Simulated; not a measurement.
LaNi2P2: frames of a relaxation, La_P+P_La, charge +0, atoms relaxed at the host's cell

Computed with a plane-wave PAW code (scalar-relativistic, PAW set soft_2): PBE, no spin polarisation, 420 eV cutoff, k-mesh 4×4×2 shifted by half a step.

Positions in Å and forces in eV/Å; free energies count from the last frame.

```
20
Lattice="4.010 -4.010 0.000 -4.010 -4.010 0.000 0.000 0.000 -9.674" Properties=species:S:1:pos:R:3:forces:R:3 pbc="T T T" step=1 dE=4.483eV
La    0.000    0.000    0.000   -0.042   -0.001   -0.683
La    2.005   -2.005   -4.837   -0.042    0.045    1.111
P     0.061   -4.000    0.000    0.191    0.031   -0.441
La    2.005   -6.015   -4.837    0.075   -0.004    1.175
Ni    2.005   -4.010   -2.418   -0.226    0.001    0.707
Ni   -0.007   -1.996   -7.243    0.058   -2.310   -1.651
Ni   -2.005   -4.010   -2.418    0.348   -0.003    0.749
Ni    0.033   -6.018   -7.233   -0.066    2.492   -1.793
Ni    0.000   -2.005   -2.418   -0.005   -0.278    0.711
Ni    2.004   -4.032   -7.256   -2.437    0.022   -1.685
Ni    0.000   -6.015   -2.418   -0.007    0.283    0.720
Ni   -1.998   -4.010   -7.277    2.232   -0.030   -1.504
La   -0.012    0.021   -6.120    0.105   -0.162    0.997
P     2.005   -2.005   -1.274   -0.008    0.021   -0.080
P     0.000   -4.010   -6.111   -0.071    0.067    0.504
P    -2.005   -2.005   -1.274   -0.004   -0.010   -0.064
P    -2.005   -2.005   -8.400    0.051   -0.052   -0.272
P     0.000   -4.010   -3.563    0.007    0.002    0.032
P    -2.005   -6.015   -8.400    0.036   -0.069   -0.075
P    -3.984   -4.008   -3.511   -0.196   -0.046    1.541
```

```
20
Lattice="4.010 -4.010 0.000 -4.010 -4.010 0.000 0.000 0.000 -9.674" Properties=species:S:1:pos:R:3:forces:R:3 pbc="T T T" step=4 dE=0.529eV
La   -0.017   -0.006   -0.049    0.003   -0.010    0.426
La    1.989   -2.002   -4.589    0.021   -0.035   -0.025
P     0.219   -3.975   -0.397    0.109    0.023   -0.727
La    2.005   -6.011   -4.589   -0.039    0.008   -0.027
Ni    1.916   -4.010   -2.146   -0.338   -0.001    0.235
Ni    0.013   -2.378   -7.567   -0.168    0.858   -0.112
Ni   -1.951   -4.008   -2.200    0.165    0.008    0.063
Ni    0.008   -5.645   -7.561   -0.006   -0.871   -0.087
Ni   -0.003   -2.084   -2.166    0.013   -0.360    0.244
Ni    1.601   -4.014   -7.606    0.876   -0.069   -0.363
Ni   -0.002   -5.945   -2.173    0.020    0.315    0.191
Ni   -1.630   -4.022   -7.562   -0.790    0.107    0.001
La   -0.026    0.020   -6.420    0.033   -0.027   -0.254
P     2.010   -1.978   -1.116    0.077    0.102   -0.180
P    -0.010   -4.005   -5.951    0.006   -0.014    0.116
P    -2.008   -2.029   -1.113    0.035   -0.102   -0.237
P    -1.996   -2.030   -8.488    0.009    0.028    0.733
P    -0.005   -4.014   -3.457   -0.039   -0.004   -0.173
P    -1.989   -6.007   -8.482   -0.008    0.018    0.618
P    -4.027   -4.012   -3.378    0.022    0.025   -0.440
```

```
20
Lattice="4.010 -4.010 0.000 -4.010 -4.010 0.000 0.000 0.000 -9.674" Properties=species:S:1:pos:R:3:forces:R:3 pbc="T T T" step=11 dE=0.000eV
La    0.005    0.002   -0.019   -0.001   -0.001   -0.022
La    2.012   -2.006   -4.600   -0.001    0.001    0.006
P     0.004   -4.008   -0.774    0.003   -0.001    0.003
La    2.009   -6.014   -4.600    0.004    0.001    0.006
Ni    1.865   -4.009   -2.156    0.002    0.000    0.002
Ni    0.005   -2.332   -7.516    0.001   -0.005    0.005
Ni   -1.854   -4.009   -2.156   -0.004    0.000   -0.001
Ni    0.005   -5.690   -7.507   -0.001    0.004    0.003
Ni    0.005   -2.149   -2.157   -0.002    0.003    0.001
Ni    1.691   -4.009   -7.497   -0.008    0.000   -0.002
Ni    0.005   -5.869   -2.157   -0.002   -0.003    0.003
Ni   -1.678   -4.009   -7.507    0.005   -0.001   -0.003
La    0.011   -0.005   -6.400   -0.003    0.000    0.014
P     2.010   -2.004   -1.104    0.000   -0.001    0.003
P     0.003   -4.008   -5.970    0.006    0.001    0.028
P    -2.001   -2.003   -1.104    0.001    0.002    0.003
P    -2.001   -2.002   -8.386    0.001    0.001   -0.010
P     0.005   -4.009   -3.615   -0.003    0.000   -0.023
P    -1.999   -6.015   -8.386    0.001   -0.001   -0.011
P    -4.005   -4.010   -3.399    0.002    0.001   -0.006
```

Wall time of the runs: PBE single point (20 atoms), 1.4 s; PBE cell relaxation (2 runs, 5 atoms), 3.8 to 12 s each; PBE relaxation (20 atoms), 1.7 min. They ran on 8 threads of Intel Xeon 6975P-C (Granite Rapids). Launch command: `dft run input.yaml --threads 8 --pin off --max-ram 14336MiB --backend cpu --events-out ev --progress --plain --runs-dir out`. This isn't a like-for-like benchmark. The machines were shared, so the times are rough. The program was a development build.
